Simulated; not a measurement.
CsRe:

```xyz
2
Lattice="0.0000 3.4223 3.4223 3.4223 0.0000 3.4223 3.4223 3.4223 0.0000" Properties=species:S:1:pos:R:3 pbc="T T T"
Cs    1.7112    1.7112    1.7112
Re    3.4223    3.4223    3.4223
```

The cell was built by a generator and needn't be a form met in nature.

Base run:

- Program: an electronic-structure code
- Functional: r2SCAN
- Potentials or basis: built-in PAW
- Cutoff: 500 eV (not typed: the program's choice for these potentials)
- k mesh: 7 × 7 × 7
- Occupations: fermi-dirac, width 0.05 eV
- Spin: no spin polarisation

Its results: band gap on the k mesh none (metal or under the smearing width); pressure -2.1 GPa.

Task: The run is repeated on the same cell with these changes: functional from r2SCAN to BLYP; cutoff from 500 eV (not typed: the program's choice for these potentials) to 420 eV (not typed: the program's choice for these potentials). What comes out?

Result: Band gap on the k mesh none (metal or under the smearing width); pressure 1.5 GPa.

Caveats: spin-orbit coupling is left out, which moves the levels of the heavy elements; the PAW data sets come from PBE, with cores solved anew for the run's functional, which leaves a small shift of forces and pressure.

Wall time of the runs with 2 atoms in the input: BLYP band structure, 5.3 s; r2SCAN band structure, 10 s. They ran on 2 threads of Arm Neoverse V2. Launch command: `dft run input.yaml --threads 2 --pin off --max-ram 5632MiB --backend cpu --events-out ev --progress --plain --runs-dir out`. This isn't a like-for-like benchmark. The hosts were shared, and the program was a development build.
